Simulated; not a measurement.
# Polymorphs of TaIr2PtAu3

The calculation used DFT PBE, scalar-relativistic, plane waves, PAW. Settings: cutoff 420 eV, Γ-centred meshes spaced at most about 0.3 Å⁻¹, and about 0.25 Å⁻¹ or finer for metals (2π included), Gaussian smearing. No spin polarisation.

The zero of energy is the elements' standard structures at the same level; no fitted shifts are applied.

All energies are static (0 K, no zero-point motion). The comparison covers the computed candidates alone. These runs have no spin–orbit coupling, which can matter for Au, Ir, Pt and Ta.

Invented guesses were relaxed alike, and ends that match in structure were merged. ΔE counts from the first row. Coordination counts all near atoms (those within 1.25 times the shortest distance at each site; a plus sign parts nearer from farther groups; a slash parts the counts of unlike sites).

| # | reached from | type and space group | atoms | Å³/atom | coordination | ΔE (meV/atom) | gap on mesh (eV) |
| --- | --- | --- | --- | --- | --- | --- | --- |
| 1 | random cell | P4mm (No. 99) | 7 | 17.9 | Ta 4+4, Ir 10, Pt 12, Au 10/12 | 0 | 0.00 |
| 2 | random cell | P4mm (No. 99) | 7 | 17.9 | Ta 4+4, Ir 10, Pt 12, Au 10/12 | 28 | 0.00 |
| 3 | random cell | P4mm (No. 99) | 7 | 17.8 | Ta 9, Ir 9/10, Pt 9, Au 8/9 | 223 | 0.00 |

The lowest: Space group P4mm (No. 99), tetragonal, a = 3.919 Å, c = 8.163 Å. Around Ta lie 4 Ir at 2.55 Å and 4 Au at 2.89 Å; Ir has 2 Ta at 2.55 Å, 4 Ir at 2.77 Å, 2 Pt at 2.81 Å and 2 Au at 2.95 Å; around Pt lie 4 Au at 2.78 Å, 4 Ir at 2.81 Å and 4 Au at 3.08 Å; Au on a site of symmetry 4mm has 4 Pt at 2.78 Å, 4 Au at 2.94 Å and 4 Ir at 2.95 Å; Au on a site of symmetry 2mm has 4 Au at 2.77 Å, 2 Ta at 2.89 Å, 2 Au at 2.94 Å and 2 Pt at 3.08 Å. Its energy over the elements is +0.03 eV/atom. The formation energy is too near zero to say whether this cell lies below the elements. An observed structure of this formula, if there is one, may be missing.

```cif
data_structure
_symmetry_space_group_name_H-M 'P4mm'
_symmetry_Int_Tables_number 99
_cell_length_a 3.9192
_cell_length_b 3.9192
_cell_length_c 8.1630
_cell_angle_alpha 90.000
_cell_angle_beta 90.000
_cell_angle_gamma 90.000
_cell_volume 125.39
loop_
_atom_site_label
_atom_site_type_symbol
_atom_site_symmetry_multiplicity
_atom_site_Wyckoff_symbol
_atom_site_fract_x
_atom_site_fract_y
_atom_site_fract_z
_atom_site_occupancy
Ta1 Ta 1 a 0.00000 0.00000 0.92644 1
Ir1 Ir 2 c 0.50000 0.00000 0.12726 1
Pt1 Pt 1 b 0.50000 0.50000 0.37433 1
Au1 Au 1 a 0.00000 0.00000 0.39734 1
Au2 Au 2 c 0.50000 0.00000 0.66558 1
```

The second: Space group P4mm (No. 99), tetragonal, a = 3.915 Å, c = 8.193 Å. Around Ta lie 4 Ir at 2.55 Å and 4 Au at 2.92 Å; Ir is surrounded by 2 Ta at 2.55 Å, 4 Ir at 2.77 Å, 2 Au at 2.87 Å and 2 Pt at 2.90 Å; around Pt lie 4 Au at 2.77 Å, 4 Ir at 2.90 Å and 4 Au at 2.99 Å; around Au on a site of symmetry 2mm lie 4 Au at 2.77 Å, 2 Ta at 2.92 Å, 2 Pt at 2.99 Å and 2 Au at 3.01 Å; 1 more site not described. Counting all near atoms, the first and the second both have Ta 4+4, Ir 10, Pt 12, Au 10/12. Cells relaxed within their symmetry can be saddle points.

```
Ta Ir Pt Au
1.0
     3.91464    0.00000    0.00000
     0.00000    3.91464    0.00000
     0.00000    0.00000    8.19301
Ta Ir Pt Au
1 2 1 3
Direct
  0.50000 0.50000 0.68960
  0.50000 0.00000 0.48969
  0.00000 0.50000 0.48969
  0.50000 0.50000 0.22914
  0.50000 0.00000 0.95378
  0.00000 0.50000 0.95378
  0.00000 0.00000 0.23309
```

Some candidate types were left out of the draw beforehand, so a known form may be missing.
